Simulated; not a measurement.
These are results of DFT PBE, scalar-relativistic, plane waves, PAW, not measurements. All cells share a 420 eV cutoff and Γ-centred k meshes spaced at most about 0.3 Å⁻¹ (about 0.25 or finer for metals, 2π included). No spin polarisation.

Temperature and zero-point effects are left out.

**Question.** Order these relaxed structures of Ga3Bi2N3 by energy, lowest first, with the energy over the lowest of them.
A.

```xyz
8
Lattice="7.0006 0.0000 0.0000 -3.5003 6.0627 0.0000 0.0000 0.0000 3.0491" Properties=species:S:1:pos:R:3 pbc="T T T"
Ga    1.3480    4.8201    0.0000
Ga   -1.3480    4.8201    0.0000
Ga    0.0000    2.4853    0.0000
Bi    0.0000    0.0000    1.5246
Bi    3.5003    2.0209    0.0000
N    -1.4722    3.1918    1.5246
N     1.4722    3.1918    1.5246
N     0.0000    5.7418    1.5246
```

B.

```xyz
8
Lattice="5.5674 0.0000 0.0000 -2.7837 4.8215 0.0000 0.0000 0.0000 10.8275" Properties=species:S:1:pos:R:3 pbc="T T T"
Ga    1.8558    0.0000    0.0000
Ga   -0.9279    1.6072    0.0000
Ga    1.8558    3.2143    0.0000
Bi    0.0000    0.0000    6.7411
Bi    0.0000    0.0000    4.0864
N     0.0000    3.2144    0.0000
N     2.7837    1.6072    0.0000
N     0.0000    0.0000    0.0000
```

C.

```xyz
8
Lattice="5.5381 0.0000 0.0000 -2.7691 4.7962 0.0000 0.0000 0.0000 7.3116" Properties=species:S:1:pos:R:3 pbc="T T T"
Ga   -1.8492    3.2028    3.6558
Ga    3.6983    0.0000    3.6558
Ga    0.9199    1.5933    3.6558
Bi    2.7691    1.5987    0.0000
Bi    0.0000    3.1974    0.0000
N     0.0000    0.0000    3.6558
N     0.0000    3.1974    3.6558
N     2.7691    1.5987    3.6558
```

**Answer.** C (0 meV/atom), B (145 meV/atom), A (653 meV/atom). Forms: C P-62m; B P-62m; A P-6m2. Counting N atoms around Bi and Ga (those within 1.25 times the shortest such distance or 1.15 times the sum of covalent radii; the shortest distance is added where it is long for a bond; a slash parts the counts of unlike sites): C has Ga 3, Bi 2 from 3.7 Å; B has Ga 3, Bi 1 from 4.1 Å; A has Ga 4, Bi 6 from 2.8 Å/6 from 3.5 Å. Origin: A and B, invented; C, invented, then shaken at random and relaxed again. Even the lowest of the cells shown lies +0.06 eV/atom against the elements.

No dispersion correction is applied, so the spacing and binding between layers, chains or molecules are poorly described (P-62m at 24.3 Å³/atom, P-62m at 36.3 Å³/atom), and this can change margins and order among such cells. Spin–orbit coupling, which can matter for Bi, is left out. Cells relaxed within their symmetry can be saddle points. Some candidate types were left out of the draw beforehand, so a known form may be missing.
